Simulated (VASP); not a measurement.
# SiC: convergence, relaxation of the atoms

SiC, Imm2 (no. 44), 2 atoms in the cell. R2SCAN; PAW potentials Si, C (PBE set). VASP 6.6.1. The cell is changed on purpose: last atom moved by 0.08 Å along z.

Wanted: energy within 2 meV/atom; shortest distances from each atom, periodic images included within 0.005 Å.

What the run is for: geometry.

Caution: several EDIFFG values stop at the same step here, so the series hardly tests them.

POSCAR:
```
SiC
1.0
    0.0000000000      2.1790000000      2.1790000000
    2.1790000000      0.0000000000      2.1790000000
    2.1790000000      2.1790000000      0.0000000000
Si C
1 1
Direct
    0.0000000000      0.0000000000      0.0000000000
    0.7683570400      0.7683570400      0.7316429600
```

The series start from Plane-wave cutoff (eV): 520; k-point mesh: 5 × 5 × 5; Ionic threshold (EDIFFG): -0.01; Electronic threshold (eV): 1e-6; Precision mode (PREC): Accurate; Relaxation algorithm: IBRION=2; Electronic steps between moves: NELMIN=4 ALGO=Normal. Each series keeps the choices made before it, and each single choice may use up half of a tolerance.

## Plane-wave cutoff (eV)

| Plane-wave cutoff (eV) | Energy less reference (meV/atom) | Shortest distances from each atom, periodic images included, largest deviation (Å) | SCF iterations |
|---|---|---|---|
| 360 | -5.5 | 0.0000 | 42 |
| 400 | -2.3 | 0.0000 | 41 |
| 460 | 0.6 | 0.0000 | 38 |
| 520 | 1.9 | 0.0000 | 40 |
| 640 (reference) | 0.0 | 0.0000 | 32 |

Chosen: 640; the next looser run is off by more than half of the tolerance, so convergence isn't shown beyond this value.

## k-point mesh

| k-point mesh | Energy less reference (meV/atom) | Shortest distances from each atom, periodic images included, largest deviation (Å) | SCF iterations |
|---|---|---|---|
| 3 × 3 × 3 | 246.9 | 0.0000 | 32 |
| 4 × 4 × 4 | 60.0 | 0.0000 | 35 |
| 5 × 5 × 5 | 16.3 | 0.0000 | 32 |
| 7 × 7 × 7 | 1.4 | 0.0000 | 32 |
| 9 × 9 × 9 (reference) | 0.0 | 0.0000 | 32 |

Chosen: 9 × 9 × 9; the next looser run is off by more than half of the tolerance, so convergence isn't shown beyond this value.

## Ionic threshold (EDIFFG)

| Ionic threshold (EDIFFG) | Energy less reference (meV/atom) | Shortest distances from each atom, periodic images included, largest deviation (Å) | SCF iterations |
|---|---|---|---|
| -0.1 | 0.0 | 0.0000 | 32 |
| -0.05 | 0.0 | 0.0000 | 32 |
| -0.02 | 0.0 | 0.0000 | 32 |
| -0.01 | 0.0 | 0.0000 | 32 |
| -0.005 | 0.0 | 0.0000 | 32 |
| -0.002 (reference) | 0.0 | 0.0000 | 32 |

Chosen: -0.1, the loosest value from which every tighter one stays within half of the tolerance.

The chosen run and the next tighter one took the same steps, so the threshold itself isn't tested here.

## Electronic threshold (eV)

| Electronic threshold (eV) | Energy less reference (meV/atom) | Shortest distances from each atom, periodic images included, largest deviation (Å) | SCF iterations | Time (s) |
|---|---|---|---|---|
| 0.0001 | 0.0 | 0.0000 | 29 | 80 |
| 1e-5 | 0.0 | 0.0000 | 29 | 63 |
| 1e-6 | 0.0 | 0.0000 | 32 | 71 |
| 1e-7 (reference) | 0.0 | 0.0000 | 41 | 81 |

Chosen: 0.0001.

The chosen value ran slower here than the next tighter one.

## Precision mode (PREC)

| Precision mode (PREC) | Energy less reference (meV/atom) | Shortest distances from each atom, periodic images included, largest deviation (Å) | SCF iterations |
|---|---|---|---|
| Normal | 0.0 | 0.0000 | 29 |
| Accurate (reference) | 0.0 | 0.0000 | 29 |

Chosen: Normal.

## Relaxation algorithm

| Relaxation algorithm | Energy less reference (meV/atom) | Shortest distances from each atom, periodic images included, largest deviation (Å) | SCF iterations |
|---|---|---|---|
| IBRION=2 | 0.0 | 0.0000 | 29 |
| IBRION=2 POTIM=0.2 | 0.0 | 0.0001 | 26 |
| IBRION=2 POTIM=0.8 | 0.0 | 0.0003 | 31 |
| IBRION=1 | 0.0 | 0.0000 | 29 |
| IBRION=1 POTIM=0.2 | 0.0 | 0.0001 | 26 |
| IBRION=1 POTIM=0.3 NFREE=3 | 0.0 | 0.0000 | 25 |
| IBRION=3 POTIM=0.2 SMASS=0.4 | 0.0 | 0.0007 | 58 |
| IBRION=3 POTIM=0.3 | 0.0 | 0.0008 | 33 |

Chosen: IBRION=1 POTIM=0.3 NFREE=3; it ran faster than the first row here, though the host's load varied.

## Electronic steps between moves

| Electronic steps between moves | Energy less reference (meV/atom) | Shortest distances from each atom, periodic images included, largest deviation (Å) | SCF iterations | Time (s) |
|---|---|---|---|---|
| NELMIN=4 ALGO=Normal | 0.0 | 0.0000 | 25 | 23 |
| ALGO=Normal | 0.0 | 0.0000 | 23 | 24 |
| NELMIN=4 MAXMIX=40 ALGO=Normal | 0.0 | 0.0000 | 29 | 33 |
| NELMIN=4 ALGO=Fast | 0.0 | 0.0000 | 26 | 36 |
| NELMIN=4 MAXMIX=40 ALGO=Fast | 0.0 | 0.0003 | 26 | 32 |

Chosen: NELMIN=4 ALGO=Normal; no other choice that stays within half of the tolerance saves 30 % of the time.

## All choices together

| Input | Energy less reference (meV/atom) | Shortest distances from each atom, periodic images included, largest deviation (Å) |
|---|---|---|
| the program's defaults (naive) | 13.8 | 0.0000 |
| chosen settings | 0.0 | 0.0000 |
| reference settings throughout | 0.0 | 0.0000 |

The chosen settings stay within the tolerance of the reference run, but the reference itself isn't shown to be converged in: Plane-wave cutoff (eV), k-point mesh.

Values of the reference run: Shortest distances from each atom, periodic images included: 1.887, 1.887, 1.887, 1.887, 1.887, 1.887, 1.887, 1.887 Å.

## The input

INCAR:
```
  METAGGA = R2SCAN
  ISMEAR = 0
  SIGMA = 0.03
  LWAVE = F
  LCHARG = F
  ISIF = 2
  NSW = 120
  PREC = Normal
  LASPH = T
  LREAL = F
  ALGO = Normal
  EDIFF = 1E-4
  NELM = 120
  GGA_COMPAT = F
  IBRION = 1
  EDIFFG = -0.1
  NELMIN = 4
  ENCUT = 640
  EFERMI = MIDGAP
  LMIXTAU = T
  KPAR = 4
  POTIM = 0.3
  NFREE = 3
```

KPOINTS:
```
Automatic mesh
0
Gamma
  9 9 9
  0 0 0
```

Commands:
```
cat potpaw_PBE.64/Si/POTCAR potpaw_PBE.64/C/POTCAR > POTCAR
mpirun -np 4 vasp_std > vasp.out
```

The chosen input took VASP 6.6.1 23 s on 4 cores (Intel Xeon Platinum 8375C @ 2.90GHz (Ice Lake)), a shared host.

## An input that fails: too few ionic steps

It ends without the result that was asked for.

Changes against the starting input:
```
- NSW = 120
- NELM = 120
+ NSW = 2
+ NELM = 92
```
